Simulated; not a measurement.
**Structure optimisation: rhenium, omega (AlB2-type)**

These are results of DFT, r2SCAN, plane waves (500 eV) with PAW, scalar-relativistic, not measurements. The PAW files were generated under PBE, with cores re-solved for the functional.

k-point mesh 8×8×12, Fermi-Dirac smearing 0.1 eV, no spin polarisation. Cell and atoms relax.

Starting structure:

```yaml
crystal:
  lattice:
    - [4.3646887072, 0.0, 0.0]
    - [-2.1823443536, 3.7799313, 0.0]
    - [0.0, 0.0, 2.6755541775]
  atoms:
    - { symbol: Re, position: [0.0, 0.0, 0.0] }
    - { symbol: Re, position: [0.3333333333, 0.6666666667, 0.5] }
    - { symbol: Re, position: [0.6666666667, 0.3333333333, 0.5] }
hamiltonian:
  xc: r2scan
  pseudopotentials:
    kind: paw
    paw:
      Re: "pseudopotentials/Re.paw"
basis:
  ecutwfc: 500
  fft_grid_basis: typed
kpoints:
  mp_grid: { grid: [8, 8, 12], shift: [0, 0, 0] }
magnetization:
  spin_polarized: false
scf:
  occupations: { method: fermi_dirac, width: 0.1 }
relax:
  max_steps: 60
  f_tol: 0.01
  cell: {}
```

**Question.** The pressure at the start is 5.3 GPa. By how much does the volume change?

**Answer.** From 14.71 to 14.93 Å³ per atom, 1.5 %. The final cell has a = 4.355 Å, c = 2.727 Å (c/a = 0.626).

**Question.** How much energy does the relaxation gain?

**Answer.** 9.9 meV per atom.

Path of the relaxation (the plane waves are chosen anew near the end, which can shift the energy a little):

```csv
step,E − E(final) (meV/atom),V (Å³/atom),P (GPa),max force (eV/Å)
0,9.89,14.714,5.31,0.000
1,0.15,14.964,-0.76,0.000
2,0.07,14.937,-0.12,0.000
3,0.07,14.933,0.00,0.000
4,0.00,14.933,0.01,0.000
```

Timing: the r2SCAN relaxation behind this (3 atoms in its input) took 79 s (wall time) on one thread of Intel Xeon Platinum 8259CL (Skylake/Cascade Lake). Launch command: `dft run input.yaml --threads 1 --pin off --max-ram 3584MiB --backend cpu --events-out ev --progress --plain --runs-dir out`. The host was shared, and the program was a development build.
